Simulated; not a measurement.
# TlF at -0.8 GPa: an elastic run with cutoff 600 eV

Theory: DFT PBE, scalar-relativistic, plane waves, PAW.

Launched with:
```bash
dft run input.yaml --threads 1 --pin off --max-ram 1228MiB --backend cpu --events-out ev --progress --plain --runs-dir out
```

Input (bare energies are in eV):
```yaml
crystal:
  lattice:
    - [0.0, 3.1205, 3.1205]
    - [3.1205, 0.0, 3.1205]
    - [3.1205, 3.1205, 0.0]
  atoms:
    - { symbol: Tl, position: [0.0, 0.0, 0.0] }
    - { symbol: F, position: [0.25, 0.25, 0.25] }
basis:
  ecutwfc: 600
kpoints:
  mp_grid: { grid: [6, 6, 6] }
hamiltonian:
  xc: pbe
scf:
  occupations: { method: fixed }
output:
  forces: true
  stress: true
  eigenvalues: true
elastic:
  mode: relaxed_ion
  stencil: two_point
```

From the output:
```
--- Elastic constants: 2 strain directions × 2 members + reference (group order 24) ---
  dense FFT box of the reference and of every strained cell: 36×36×36
  strains applied: 11, 23; error gains: componentwise 1.00 (the most a stress slope's error grows in a printed constant), spectral 1.73 (1 for all six strains in a standard setting)
  C = ∂σ_k/∂η_j (tension-positive GPa; Voigt order 11 22 33 23 13 12):
        20.441     16.561     16.561     -0.000      0.000     -0.000
        16.561     20.441     16.561      0.000      0.000     -0.000
        16.561     16.561     20.441      0.000      0.000     -0.000
        -0.000     -0.000     -0.000      1.545     -0.000     -0.000
        -0.000     -0.000      0.000      0.000      1.545      0.000
        -0.000      0.000     -0.000      0.000      0.000      1.545
  reference stress σ⁰ (GPa):      0.774      0.774      0.774      0.000     -0.000      0.000
  C* (energy form; C + prestress term) asymmetry max|C*_kj − C*_jk| = 3.553e-15 GPa — a small one proves nothing (zero by symmetry where the batch's group is 432, −43m or m−3m); a large one is finite-difference/SCF noise where every solve ...
  moduli (Voigt/Reuss/Hill, GPa): K = 17.85/17.85/17.85   G = 1.70/1.68/1.69   E = 4.92   ν = 0.454
  mechanically stable: yes (min eigenvalue of sym C = 1.54 GPa)
  strain η (Voigt 11):  stress-route row diagonal C_11 = 20.44 GPa, energy-path curvature d²(F+E_count+ΔE)/dδ²/Ω₀ = 20.43 GPa
         δ    σ_11 (GPa) F (eV) n_scf n_hpsi n_pw
    -2.000e-3       0.7327      -12253.0985452       8    9134   2069   relax 0 steps, max|allowed force component| 1.11e-16 eV/Å
     2.000e-3       0.8144      -12253.0973695       5    6346   2085   relax 0 steps, max|allowed force component| 1.11e-16 eV/Å
  strain η (Voigt 23):  stress-route row diagonal C_44 = 1.54 GPa, energy-path curvature d²(F+E_count+ΔE)/dδ²/Ω₀ = 1.15 GPa
         δ    σ_23 (GPa) F (eV) n_scf n_hpsi n_pw
    -2.000e-3      -0.0031      -12253.0979718       7    9938   2085   relax 3 steps, max|allowed force component| 1.65e-7 eV/Å
     2.000e-3       0.0031      -12253.0979718       6    9828   2085   relax 2 steps, max|allowed force component| 4.56e-7 eV/Å
```

Beside the reference run (Cutoff 420 eV, 6×6×6 k-points (Γ-centred), fixed occupations. No spin polarisation.), the elastic coefficients (GPa; two-point stencil, strain 0.002 and ions relaxed unless stated):
```
      setting C11   C12  C44
reference run  20.4  16.5  1.6
cutoff 600 eV  20.4  16.6  1.5
```

The cell is the ideal cubic zincblende prototype; whether it is the stable structure of this composition wasn't checked. Spin–orbit coupling is left out, which can shift energies with elements as heavy as these.

Time and hardware: of two timed runs behind this (PBE elastic-constant; inputs of 2 atoms), the shorter took 52 s of wall time and the longer 79 s, on one thread (processor not recorded). The program was a development build.
